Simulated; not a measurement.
Theory: DFT PBE, scalar-relativistic, plane waves, PAW. Cutoff 420 eV, Γ-centred meshes of about 0.25 Å⁻¹ or finer for metals and 0.3 Å⁻¹ for insulators (2π included), Gaussian smearing. No spin polarisation.

A search for Li₂Zr₂O₃ relaxed 21 candidates briefly (structure types from databases with the species swapped, cells proposed by chemical analogy and random cells on Wyckoff sites, of up to 14 atoms) and refined the best few, then tested the leader with random kicks and phonons.

Energies over the elements count from the elements' standard structures at the same level (O₂ as a molecule), with no fitted energy shifts.

Question: What did the search find?

Answer: Space group C2/m (No. 12), monoclinic, a = 11.174 Å, b = 3.045 Å, c = 5.129 Å, β = 110.7°. Li is surrounded by 4 O at 2.04–2.16 Å, 2 Li at 2.63 Å, 7 Zr at 3.00–3.17 Å and 2 Li at 3.05 Å; around Zr lie 5 O at 2.20–2.26 Å, 7 Li at 3.00–3.17 Å and 2 Zr at 3.05 Å; O on a site of symmetry 2/m has 2 Li at 2.16 Å and 4 Zr at 2.22 Å; O on a site of symmetry m has 3 Li at 2.04 Å and 3 Zr at 2.20–2.26 Å. It came from a cell built on the sites of a database cell of Gd2Cr2C3 (C2/m). The next of the refined candidates, in P4/mmm (No. 123), is level with it within the noise. Its energy over the elements is −2.11 eV/atom, and it has no gap on the mesh. Its phonons show no imaginary mode at Γ, the only point computed. With its atoms moved at random it came back.

```
Li Zr O
1.0
     5.58715   -1.52252    0.00000
     5.58715    1.52252    0.00000
    -1.80954    0.00000    4.79940
Li Zr O
2 2 3
Direct
  0.84367 0.84367 0.15583
  0.15632 0.15632 0.84417
  0.60795 0.60795 0.30872
  0.39205 0.39205 0.69128
  0.00000 0.00000 0.00000
  0.24958 0.24958 0.26598
  0.75042 0.75042 0.73402
```

It is the lowest that this search found, not a proven ground state; larger cells weren't tried, and a mixture of other phases may lie lower. The runs of the search kept here took about 91 CPU minutes on Intel(R) Xeon(R) Platinum 8488C (Sapphire Rapids), a shared host. Some candidate types were left out of the draw beforehand, so a known form may be missing.
